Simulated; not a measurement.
**SrHgGeSe₄ — ⁷³Ge NMR of the central transition**

Cell: a diffraction structure from the COD whose atoms were relaxed with PBE, the cell held.

```cif
data_SrHgGeSe4
_symmetry_space_group_name_H-M 'Ama2'
_symmetry_Int_Tables_number 40
_cell_length_a 10.8375
_cell_length_b 10.7456
_cell_length_c 6.6377
_cell_angle_alpha 90.000
_cell_angle_beta 90.000
_cell_angle_gamma 90.000
loop_
_atom_site_label
_atom_site_type_symbol
_atom_site_symmetry_multiplicity
_atom_site_Wyckoff_symbol
_atom_site_fract_x
_atom_site_fract_y
_atom_site_fract_z
Sr Sr 4 a 0.0000 0.0000 0.2561
Ge Ge 4 b 0.2500 0.2186 0.7382
Hg Hg 4 b 0.2500 0.8364 0.6918
Se7 Se 8 c 0.0731 0.7295 0.4533
Se11 Se 4 b 0.2500 0.4144 0.5586
Se13 Se 4 b 0.2500 0.0662 0.4839
```

One atom of each set is listed; the run and its k-mesh use a cell of 14 atoms with edges of 10.84, 6.32, 6.32 Å.

The numbers come from a DFT calculation (PBE, plane waves and PAW, with spin–orbit coupling, 420 eV cutoff, Γ-centred 3×5×5 k-points, Fermi–Dirac smearing 0.02 eV).

⁷³Ge has I = 9/2 and Q = -196.0 mb (Pyykkö 2018); at 28.2 T its Larmor frequency is ν₀ = 42.0 MHz. Only the quadrupole interaction is simulated: positions count from each site's isotropic chemical shift, and J coupling is left out, as are shift anisotropy and dipolar coupling, which fast spinning averages.

**Question.** Simulate the second-order pattern (fast magic-angle spinning, Gaussian broadening 0.4 kHz) of site Ge (4 Se at 2.35–2.42 Å).

**Answer.** The calculation gives C_Q = -11.6 MHz and η = 0.99, so ν_Q = 0.484 MHz and the centre of gravity lies at -141 ppm (-5.92 kHz).

offset (kHz), height and a bar:
```
   -13.78          0 
   -13.40          0 
   -13.03          5 ##
   -12.65         13 ####
   -12.28         15 ####
   -11.90         15 ####
   -11.53         15 #####
   -11.15         16 #####
   -10.78         17 #####
   -10.40         17 #####
   -10.03         18 #####
    -9.65         19 ######
    -9.28         20 ######
    -8.90         21 ######
    -8.53         22 #######
    -8.15         24 #######
    -7.78         27 ########
    -7.40         44 #############
    -7.03         66 ####################
    -6.65         87 ##########################
    -6.28        100 ##############################
    -5.90         73 ######################
    -5.53         57 #################
    -5.15         49 ###############
    -4.78         43 #############
    -4.40         40 ############
    -4.03         36 ###########
    -3.65         34 ##########
    -3.28         32 ##########
    -2.90         30 #########
    -2.53         29 #########
    -2.15         27 ########
    -1.78         26 ########
    -1.40         25 #######
    -1.03         24 #######
    -0.65         23 #######
    -0.28         20 ######
     0.10          7 ##
     0.47          0 
     0.85          0
```

Hardware: 1 thread of Intel Xeon Processor @ 2.50GHz (Skylake/Cascade Lake) (x86_64; 62 cores open to the job, memory cap 3.0 GiB, no GPU), a shared host with a load of 0.9 a core. Wall time 31 min, CPU time 30 min, peak memory 3 GiB.
